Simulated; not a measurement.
# From formation energies to a reaction energy: Al5VN6

The calculation used an electronic-structure code, DFT PBE, scalar-relativistic, plane waves, PAW. All cells share a 420 eV cutoff and Γ-centred k meshes spaced at most about 0.3 Å⁻¹ (about 0.25 or finer for metals, 2π included). Cells run with spin keep no moment; the others have no spin polarisation.

Formation energies are uncorrected and refer to the elements' standard structures at the same level (N₂ as a molecule).

These are static total energies at zero pressure.

A trial structure of Al5VN6 (reached from: Al and V ordered on rock salt sites; relaxed: space group P4/mmm (No. 123), a = 2.866 Å, c = 12.439 Å) has a formation energy of -1.112 eV/atom. At its composition the lowest mixture among the elements and 12 reference phases computed alike (others may be missing) consists of these:

```csv
phase,source,ΔE_f (eV/atom)
AlN (P6_3mc),COD,-1.368
VN (P-6m2),Materials Project,-1.160
```

Task: Write the balanced decomposition and find its energy per atom, per formula unit and per mole of formula units.

Result: Balancing Al, V and N gives Al5VN6 → 5 AlN + VN. The left side holds 12 atoms, and the products take 10/12 (AlN) and 2/12 (VN) of them. The mixture therefore lies at 10/12 × (-1.368) + 2/12 × (-1.160) = -1.333 eV/atom. The reaction energy is -1.333 − (-1.112) = -0.221 eV/atom. Times 12 atoms that is -2.652 eV per Al5VN6, and times 96.485 it is -256 kJ per mole of Al5VN6. Decomposition is downhill, so the trial structure is unstable against this mixture.
